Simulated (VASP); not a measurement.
# InP: G0W0 on PBE

InP, F-43m (no. 216), 2 atoms in the cell. PBE, GW; PAW potentials In_d_GW, P_GW (PBE set).

GW scheme: G0W0; Iterations: 1; Orbital cutoff (eV): 300; Response cutoff (eV): 150; Empty bands, in units of the plane waves under the response cutoff: 0.4; Frequency points: 144.

## Input

INCAR.step1:
```
PREC = Accurate
ENCUT = 300
ISMEAR = 0
SIGMA = 0.05
LASPH = T
LREAL = F
GGA = PE
ALGO = Normal
EDIFF = 1E-8
NELM = 150
LWAVE = T
LCHARG = F
```

INCAR.step2, as INCAR.step1 but for:
```
- ALGO = Normal
- NELM = 150
+ ALGO = Exact
+ NELM = 1
+ ISTART = 1
+ NBANDS = 92
+ LOPTICS = T
```

INCAR.step3:
```
PREC = Accurate
ENCUT = 300
ISMEAR = 0
SIGMA = 0.05
LASPH = T
LREAL = F
GGA = PE
ALGO = EVGW0
NBANDS = 92
NBANDSGW = 13
ENCUTGW = 150
NOMEGA = 144
PRECFOCK = Fast
ISTART = 1
LWAVE = F
LCHARG = F
NELMGW = 1
OMEGAMAX = 30
```

KPOINTS:
```
Automatic mesh
0
Gamma
  6 6 6
  0 0 0
```

POSCAR:
```
InP
1.0
    0.0000000000      2.9305000000      2.9305000000
    2.9305000000      0.0000000000      2.9305000000
    2.9305000000      2.9305000000      0.0000000000
In P
1 1
Direct
    0.0000000000      0.0000000000      0.0000000000
    0.7500000000      0.7500000000      0.7500000000
```

Commands (each step's output is kept before the next begins):
```
cat potpaw_PBE.64/In_d_GW/POTCAR potpaw_PBE.64/P_GW/POTCAR > POTCAR
cp INCAR.step1 INCAR
mpirun -np 4 vasp_std > vasp.out
cp INCAR.step2 INCAR
mpirun -np 4 vasp_std > vasp.out
cp INCAR.step3 INCAR
mpirun -np 4 vasp_std > vasp.out
```

## Result

- Quasiparticle gap on the mesh (eV): 1.26
- Gap of the starting point on the mesh (eV): 0.70
- Quasiparticle gap at the zone centre (eV): 1.26
- Starting gap at the zone centre (eV): 0.70
- Correction of the gap between the band edges on the mesh (eV): 0.56
- Shift of the valence top (eV): -0.33
- Shift of the conduction bottom (eV): 0.23
- Z of the valence top at the zone centre: 0.74

Levels near the gap:

| k point | band | start (eV) | quasiparticle (eV) |
|---|---|---|---|
| 0 0 0 | 6 | -7.60 | -7.87 |
| 0 0 0 | 7 | 3.92 | 3.59 |
| 0 0 0 | 8 | 3.92 | 3.59 |
| 0 0 0 | 9 | 3.92 | 3.59 |
| 0 0 0 | 10 | 4.62 | 4.85 |
| 0 0 0 | 11 | 8.00 | 8.29 |
| 0 0 0 | 12 | 8.00 | 8.29 |
| 0 0 0 | 13 | 8.00 | 8.29 |

Limits: spin-orbit coupling is left out, which changes the gap somewhat with In; the sum over empty states is short: their number is 0.4 times that of the plane waves under the response cutoff.

VASP 6.6.1 took 176 s on 4 cores (Intel Xeon 6975P-C (Granite Rapids)), a shared host.
